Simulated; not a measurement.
Computed with DFT PBE, scalar-relativistic, plane waves, PAW. Settings: cutoff 420 eV, Γ-centred meshes spaced at most about 0.3 Å⁻¹, and about 0.25 Å⁻¹ or finer for metals (2π included), Gaussian smearing. No spin polarisation in the final relaxations.

Each of these unrelaxed guesses is relaxed in cell and atoms within its symmetry. A guess keeps its type if space group and coordination stay and the shape of the cell changes little (axis ratios within about 15 %, angles within 6°); the volume may change.

1. ZrNb2C3

```
CELL_PARAMETERS angstrom
5.62552 0.00000 0.00000
-2.81276 4.87184 0.00000
0.00000 0.00000 3.08814
ATOMIC_POSITIONS crystal
Zr 0.00000 0.00000 0.00000
Nb 0.33333 0.66667 0.00000
Nb 0.66667 0.33333 0.00000
C 0.50000 0.00000 0.50000
C 0.50000 0.50000 0.50000
C 0.00000 0.50000 0.50000
```

2. ZrNb2C3

```
CELL_PARAMETERS angstrom
3.11995 0.00000 0.00000
0.00000 3.11995 0.00000
0.00000 0.00000 7.79849
ATOMIC_POSITIONS crystal
Zr 0.50000 0.50000 0.16816
Nb 0.00000 0.00000 0.98798
Nb 0.50000 0.50000 0.50472
C 0.00000 0.00000 0.66665
C 0.00000 0.00000 0.33671
C 0.50000 0.50000 0.83578
```

3. SiC4

```
CELL_PARAMETERS angstrom
2.60520 0.00000 0.00000
-1.30260 2.25617 0.00000
0.00000 0.00000 22.61138
ATOMIC_POSITIONS crystal
Si 0.33333 0.66667 0.40000
Si 0.33333 0.66667 0.60000
C 0.66667 0.33333 0.10000
C 0.66667 0.33333 0.30000
C 0.66667 0.33333 0.50000
C 0.66667 0.33333 0.70000
C 0.66667 0.33333 0.90000
C 0.33333 0.66667 0.00000
C 0.33333 0.66667 0.20000
C 0.33333 0.66667 0.80000
```

Task: Which guesses survive the relaxation?

Result: Guess 1 keeps its type.

```json
{"guess": "1", "kept": "yes", "start group": "P6/mmm", "end group": "P6/mmm", "V start (Å³/atom)": "14.1", "V end": "13.1", "b/a and c/a, end over start": "1.00, 0.98", "nearest neighbours start": "C 4, Nb 6, Zr 20", "nearest neighbours end": "C 4, Nb 6, Zr 20"}
{"guess": "2", "kept": "no", "start group": "P4mm", "end group": "P4mm", "V start (Å³/atom)": "12.7", "V end": "15.4", "b/a and c/a, end over start": "1.00, 1.14", "nearest neighbours start": "C 10, Nb 10, Zr 10", "nearest neighbours end": "C 5/6, Nb 5/6, Zr 5"}
{"guess": "3", "kept": "no", "start group": "P-6m2", "end group": "P-6m2", "V start (Å³/atom)": "13.3", "V end": "12.1", "b/a and c/a, end over start": "1.00, 0.97", "nearest neighbours start": "C 12, Si 12", "nearest neighbours end": "C 3/4/6, Si 3"}
```

Neighbours count within 15 % of an atom's shortest distance; end groups are read at 0.02 Å (0.05 Å in metals).

Weakly bound directions are ill-defined at this level, which has no dispersion term (ZrNb2C3 P4mm, SiC4 P-6m2). Cells relaxed within their symmetry can be saddle points.

In counts of neighbours, a slash parts the counts of unlike sites.

Run times: 3 of the runs behind this (PBE cell relaxation; inputs of 6 to 10 atoms) took 1.9 to 6.4 min of wall time each, on one thread of Intel Xeon at 2.7 GHz. Launch command: `dft run input.yaml --threads 1 --pin off --max-ram 2560MiB --backend cpu --events-out ev --progress --plain --runs-dir out`. The hosts were shared, and the program was a development build.
